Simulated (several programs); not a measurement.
## What each method gives for HfOSe (Janus 1T monolayer)

HfOSe as a Janus 1T monolayer, relaxed with r2SCAN in the unnamed code, was computed with several methods. The sheet's in-plane cell has a = 3.454 Å, b = 3.454 Å (γ = 120.0°), and its outermost atoms lie 2.52 Å apart along the normal. Around Hf lie 3 O at 2.15 Å and 3 Se at 2.64 Å; around O lie 3 Hf at 2.15 Å; around Se lie 3 Hf at 2.64 Å. (Calculated; spin-unpolarised; the phase may be known or hypothetical.)

```xyz
3
Lattice="3.4539 0.0000 0.0000 -1.7269 2.9912 0.0000 0.0000 0.0000 30.0417" Properties=species:S:1:pos:R:3 pbc="T T F"
Hf    0.0000    0.0000    9.3091
O     0.0000    1.9941   10.1073
Se    1.7269    0.9971    7.5835
```
Periodic in the plane only; c spans the vacuum.

Gaps and times are for a single point on this cell. Times are rough, from shared hosts (AMD EPYC 7R13 Processor; Intel Xeon 6975P-C; NVIDIA H100 80GB HBM3), and each method has its own mesh and cell size. A dagger marks a closed or tiny gap in a crystal that DFT finds insulating: a failure of the method or a wrong SCF state. PM6 (MOPAC), PM7 (MOPAC), GFN1-xTB (tblite), GFN2-xTB (tblite) treat a cluster of cells at its zone centre, which samples few k points: where these miss a band edge, the gap comes out too large for that reason alone. Gaps from k meshes are read at a limited set of points (mesh, symmetry points, PBE's band edges), so each method's own least gap may be somewhat smaller. xTB and the PM methods were fitted mostly to molecules, and can miss a solid's gap by electronvolts. Minimal bases can be far off for gaps. Times of the plane-wave ladder aren't listed, since it ran on unlike processors and cards. GLLB-SC's gap includes the derivative discontinuity. d marks a direct gap, i an indirect one (no mark: not told apart).

```json
{"method": "GFN1-xTB (tblite)", "kind": "tight binding", "gap (eV)": "0.54", "atoms computed": "cluster", "processor time": "–"}
{"method": "GFN2-xTB (tblite)", "kind": "tight binding", "gap (eV)": "0.24†", "atoms computed": "cluster", "processor time": "–"}
{"method": "PM7 (MOPAC)", "kind": "semi-empirical", "gap (eV)": "4.32", "atoms computed": "cluster", "processor time": "–"}
{"method": "light PBE (260 eV and a coarse mesh)", "kind": "light plane-wave", "gap (eV)": "1.20 i", "atoms computed": "3", "processor time": "3.6 s"}
{"method": "PM6 (MOPAC)", "kind": "semi-empirical", "gap (eV)": "2.87", "atoms computed": "cluster", "processor time": "–"}
{"method": "PBE+SOC", "kind": "semilocal", "gap (eV)": "1.01 i", "atoms computed": "3", "processor time": "–"}
{"method": "PBE", "kind": "semilocal", "gap (eV)": "1.20 i", "atoms computed": "3", "processor time": "–"}
{"method": "PBE/single zeta (GPAW)", "kind": "small basis", "gap (eV)": "1.24 i", "atoms computed": "3", "processor time": "–"}
{"method": "LDA", "kind": "semilocal", "gap (eV)": "1.09 i", "atoms computed": "3", "processor time": "–"}
{"method": "r2SCAN", "kind": "semilocal", "gap (eV)": "1.52 i", "atoms computed": "3", "processor time": "–"}
{"method": "GLLB-SC (GPAW)", "kind": "model potential", "gap (eV)": "2.12", "atoms computed": "3", "processor time": "–"}
{"method": "HSE06", "kind": "hybrid", "gap (eV)": "1.99 i", "atoms computed": "3", "processor time": "–"}
{"method": "PBE0", "kind": "hybrid", "gap (eV)": "2.69 i", "atoms computed": "3", "processor time": "–"}
{"method": "LC-ωPBE", "kind": "hybrid", "gap (eV)": "6.35 d", "atoms computed": "3", "processor time": "–"}
{"method": "HSE06+SOC", "kind": "hybrid", "gap (eV)": "1.79 i", "atoms computed": "3", "processor time": "–"}
{"method": "r2SCAN0", "kind": "hybrid", "gap (eV)": "2.92 i", "atoms computed": "3", "processor time": "–"}
```

Against HSE06 (1.99 eV) and with closed or daggered gaps left aside, the nearest gap at the points sampled is that of GLLB-SC (GPAW) (+0.13 eV) and the farthest that of LC-ωPBE (+4.36 eV). HSE06 is only a yardstick of convenience, and nearness to it can be luck.

Only the rows marked +SOC include spin-orbit coupling.
